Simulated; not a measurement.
# Is this InGa2As3 stable against decomposition?

Level of theory: DFT PBE, scalar-relativistic, plane waves, PAW. Settings: cutoff 420 eV, Γ-centred meshes spaced at most about 0.3 Å⁻¹, and about 0.25 Å⁻¹ or finer for metals (2π included), Gaussian smearing. No spin polarisation.

The zero of energy is the elements' standard structures at the same level; no fitted shifts are applied.

Temperature and zero-point effects are left out. For metals, differences of a few meV/atom aren't resolved. The reference form of As is held partly by dispersion forces, which this level lacks.

The competitors are the elements and 9 reference phases of this chemical system (from databases or known types, among them Ga3As, GaAs, In2GaAs3, In3As, In3Ga, InAs, InGa, InGa3), relaxed at the same level; other known phases may be missing.

The candidate was reached from: In and Ga ordered on zinc blende sites.

```
In Ga As
1.0
     4.16611    0.00000    0.00000
    -2.08306    3.60796    0.00000
     0.00000    0.00000   10.24224
In Ga As
1 2 3
Cartesian
  0.0000 0.0000 3.4293
  0.0000 2.4053 10.1789
  2.0831 1.2027 6.8954
  0.0000 2.4053 2.4162
  0.0000 0.0000 6.1005
  2.0831 1.2027 9.3880
```

Question: Is it stable, and against what?

Answer: Not stable. Its formation energy is -0.290 eV/atom. The lowest competing mixture at this composition is this:

| phase | space group | source | share of atoms | ΔE_f (eV/atom) |
| --- | --- | --- | --- | --- |
| GaAs | F-43m (No. 216) | COD | 0.6667 | -0.352 |
| InAs | F-43m (No. 216) | COD | 0.3333 | -0.244 |

The mixture lies at -0.316 eV/atom, and the candidate lies 26 meV/atom above it. The candidate matches no cell in the subsets of the Crystallography Open Database and the Materials Project at hand. That margin is within the range where metastable phases are often made. Checks: phonons real on a 2×2×1 q mesh, imaginary between its points (to 7i cm⁻¹, which can come from the interpolation).
